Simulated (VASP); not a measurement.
System: Mn₂O₃ (parent space group No. 167, strained and rattled), 10 atoms in the cell.

The calculation used PBE, plane waves, standard recommended PAW potentials (VASP 6.6.1).

Cutoff 400 eV; potentials Mn_pv O; PREC = Accurate; k-mesh 3×3×3 Γ-centred; Fermi–Dirac smearing of 0.15 eV; starting moments Mn1 -5, Mn2 -5, Mn3 5, Mn4 5 μB.

```xyz
10
Lattice="-2.5571 4.4627 -0.0368 -5.0942 0.0116 -0.0638 -2.4927 1.4863 4.6055" Properties=species:S:1:pos:R:3:forces:R:3 pbc="T T T" pressure_GPa=-11.98
Mn   -4.6683    1.3176    1.2936   -0.1830    1.5893    1.5781
Mn   -4.6087    4.3466    3.6901   -0.7020   -0.1777   -0.9670
Mn   -4.5925    1.4400    4.2074   -0.0901   -0.1024   -0.9818
Mn   -7.2103    2.9678    1.7017   -0.1065   -1.1942    0.8592
O    -8.0129    4.3990    2.6883    0.2723    0.2345   -0.0170
O    -3.6614    2.9754    0.4558    0.0877   -0.7883   -0.1376
O    -1.3303    1.5333    0.4899   -0.0765    0.3951    0.0105
O    -5.4686    2.7018    2.6423   -0.2023    0.2365    0.0884
O    -3.1053    1.4140    2.7168    0.1001    0.0826   -0.2533
O    -6.5503    4.2912    0.3729    0.9004   -0.2754   -0.1795
```

Forces are in eV/Å.

| Item | Value |
| --- | --- |
| Largest force | 2.247 eV/Å on Mn1 |
| Free energy TOTEN | -81.8461 eV |
| Net moment | -0.19 μB |
| Valence electrons | 88 |
| Irreducible k-points | 14 |

VASP prints the stress at a fixed plane-wave basis, so it holds the Pulay stress of this cutoff.

The k-mesh is coarse, so these values belong to this mesh and can lie far from the converged ones. One magnetic order was tried; another may lie lower. At or near VASP's default cutoff a basis error can pull the printed pressure down, by about 1 GPa or less for soft potentials and by 10 GPa or more for hard ones such as O, N and F, so even its sign can be wrong.
